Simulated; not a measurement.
An input (plane waves, PAW) for RuSb in the rocksalt structure that has something wrong with it:

```yaml
crystal:
  lattice:
    - [0.0, 2.6923224607, 2.6923224607]
    - [2.6923224607, 0.0, 2.6923224607]
    - [2.6923224607, 2.6923224607, 0.0]
  atoms:
    - { symbol: Ru, position: [0.5, 0.5, 0.5] }
    - { symbol: Sb, position: [0.0, 0.0, 0.0] }
basis:
  ecutwfc: 420
  ecutrho_ratio: 4
kpoints:
  mp_grid: { grid: [12, 12, 12] }
hamiltonian:
  xc: pbe
scf:
  occupations: { method: gaussian, width: 0.05 }
  max_iter: 100
output:
  forces: true
  stress: true
total_charge: 4
```

Launched as:
```sh
dft run input.yaml --threads 2 --pin off --max-ram 2662MiB --backend cpu --events-out ev --progress --plain --runs-dir out
```

Task: What is wrong with it?

Result: A charge that the system can't hold. Against the sound input: total_charge: 4 (the cap on iterations is only a precaution).

What the program printed:

SCF trace (energy estimate counted from the last row):
```
iteration  ΔE (eV)  density residual (eV)
        1  -26.001                 8.08e1
        2   -4.953                 1.38e1
        3   -0.429                9.70e-1
        4   -0.027                1.10e-1
        5  2.1e-03                1.25e-2
        6  7.8e-04                7.07e-4
        7  2.0e-04                1.03e-4
        8  1.1e-05                2.11e-6
        9    0.000                7.56e-8
       10    0.000                1.37e-9
```

```
SCF 1 converged in 10 iterations: F = -12420.249919 eV  dr2 = 1.37e-9
SCF converged after 10 iterations
Free energy (F): -12420.249919 eV
E sigma→0 (E₀):  -12420.246779 eV
Entropy (-TS):   -0.006282 eV (-3.141 meV/atom)
Fermi energy:    13.013442 eV
--- Forces (eV/Å), atoms counted from 1 ---
  atom   1  Ru     0.00000000     0.00000000     0.00000000
  atom   2  Sb     0.00000000     0.00000000     0.00000000
--- Stress (GPa, compression-positive) ---
       46.700588       0.000000       0.000000
        0.000000      46.700588       0.000000
        0.000000       0.000000      46.700588
  P = ⅓ Tr σ = 46.7006 GPa (467.006 kbar)
```

The run converged all the same; its pressure of 47 GPa shows the fault against the sound run's. The net charge is balanced by a uniform background. Cost: 2.5 s on 2 threads of Arm Neoverse V1, on a shared host, peak memory 0.35 GiB. The run before the change (PBE, 420 eV, 12×12×12 mesh) gave:

| run | P (GPa) | gap on the mesh (eV) | cell moment (μB) | largest force component (eV/Å) |
| --- | --- | --- | --- | --- |
| sound | 0.1 | metal | – | 0.000 |
| spoiled | 46.7 | metal | – | 0.000 |

This is a trial structure; measured cells of the compound in the Crystallography Open Database are in space group Pnma.

Of that run: The cell is a metal with an odd number of electrons, and spin polarisation wasn't tried.
